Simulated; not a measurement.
# Defects and dopants in La3Tl

Calculated with a plane-wave PAW code (scalar-relativistic, PAW set soft_2), not measured. The host crystal, relaxed (Kohn–Sham gap 0.00 eV):

```
CELL_PARAMETERS angstrom
4.96763 0.00000 0.00000
0.00000 4.96763 0.00000
0.00000 0.00000 4.96763
ATOMIC_POSITIONS crystal
La 0.00000 0.50000 0.50000
La 0.50000 0.50000 0.00000
La 0.50000 0.00000 0.50000
Tl 0.00000 0.00000 0.00000
```

Atoms are relaxed in small periodic supercells at the host's cell. Formation energies are those of the neutral defect, with atoms from and to the elements' standard states and no corrections; they are left out where an element with a U changes, an open 4f shell is known to end too high at times, atoms moved far or the cell holds a carrier in a band. Distances are those to the atoms of the nearest element, out to 1.25 times the shortest (mean and range); atoms of other elements can lie among them. They are left out where the atom moved off its site or the cell is too small to hold the shell. Moments under 0.05 μB aren't shown.

| defect | method | host atoms | formation energy (eV) | nearest element, host → defect (Å) | notes |
| --- | --- | --- | --- | --- | --- |
| La on a Tl site + Tl on a La site | PBEsol | 32 | ? | – | – |
| C interstitial | PBEsol | 32 | -0.59 | 6 La: 2.48 → 2.50 | a |
| F interstitial | PBEsol | 32 | – | 6 La: 2.48 → 2.68 (2.67 to 2.69) | a b c |

Notes: a, one start site alone, and another structure may lie lower; b, the neutral cell holds a carrier in a band of the host; c, the run had no spin, so the odd electron couldn't take a moment, and a state with one unpaired electron may lie lower.

Task: What does the calculation give for the withheld row?

Result: formation energy (eV): 0.87.

Caveats: one start alone; small cells.

Wall times, where recorded: PBEsol cell relaxation (3 runs, 4 atoms), 3 to 3.9 s each; PBEsol single point (3 runs, 32 atoms), 2.9 to 4.1 s each; PBEsol relaxation (3 runs, 32 to 33 atoms), 94 s to 8.4 min each. They ran on 8 threads of various Arm Neoverse and Intel Xeon processors. Launch command: `dft run input.yaml --threads 8 --pin off --max-ram 14336MiB --backend cpu --events-out ev --progress --plain --runs-dir out`. Each time covers all that its run computed. The machines were shared with other jobs. The program was a development build.
